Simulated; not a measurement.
The calculation used an electronic-structure code, DFT PBE, scalar-relativistic, plane waves, PAW. All cells share a 420 eV cutoff and Γ-centred k meshes spaced at most about 0.3 Å⁻¹ (2π included). No spin polarisation.

All energies are static (0 K, no zero-point motion).

Two relaxed structures of SnBi2O5:

A.

```
CELL_PARAMETERS angstrom
-1.89350 1.89350 8.55311
1.89350 -1.89350 8.55311
1.89350 1.89350 -8.55311
ATOMIC_POSITIONS crystal
Sn 0.00000 0.00000 0.00000
Bi 0.34343 0.34343 0.00000
Bi 0.65657 0.65657 0.00000
O 0.25000 0.75000 0.50000
O 0.91078 0.41078 0.50000
O 0.43792 0.93792 0.50000
O 0.58922 0.08922 0.50000
O 0.06208 0.56208 0.50000
```

B.

```
CELL_PARAMETERS angstrom
1.91243 1.10414 8.91851
-1.91243 1.10414 8.91851
0.00000 -2.20828 8.91851
ATOMIC_POSITIONS crystal
Sn 0.00000 0.00000 0.00000
Bi 0.77710 0.77710 0.77710
Bi 0.22290 0.22290 0.22290
O 0.30871 0.30871 0.30871
O 0.91901 0.91901 0.91901
O 0.08099 0.08099 0.08099
O 0.69129 0.69129 0.69129
O 0.50000 0.50000 0.50000
```

Question: Which would you expect to be lower, and how large is the difference?

Answer: B is lower, by 26 meV/atom. A has space group I-4m2 (No. 119), 15.3 Å³/atom and a gap of 0.80 eV on its mesh; B has space group R-3m (No. 166), 14.1 Å³/atom and a gap of 1.49 eV. Counting O atoms around Bi and Sn (those within 1.25 times the shortest such distance or 1.15 times the sum of covalent radii, 1.27 where that leaves under three; a plus sign parts nearer from farther groups), A has Sn 4+4, Bi 2+4 and B has Sn 8, Bi 4+3. The denser one is the lower, and pressure would at first widen the difference. In A, Sn has 4 O at 2.17 Å and 4 O at 2.43 Å; around Bi lie 2 O at 2.22 Å and 4 O at 2.48–2.49 Å; O on a site of symmetry -4m2 is surrounded by 4 Bi at 2.48 Å; 2 more sites not described. In B, around Sn lie 2 O at 2.17 Å and 6 O at 2.30 Å; Bi is surrounded by 4 O at 2.30–2.34 Å and 3 O at 2.67 Å; O on a site of symmetry 3m has 1 Bi at 2.30 Å, 3 Sn at 2.30 Å and 6 O at 2.57–2.67 Å; 2 more sites not described. Both come from invented guesses. The lowest form computed isn't among them: it has space group Cmcm (No. 63), 17.4 Å³/atom and lies 98 meV/atom below the best shown.

Spin–orbit coupling, which can matter for Bi, is left out. Kohn–Sham gaps at this level usually fall short of measured ones. The missing spin–orbit coupling can work the other way here. Cells relaxed within their symmetry can be saddle points. Some types were kept out of the candidates beforehand, so the set may lack a known form.
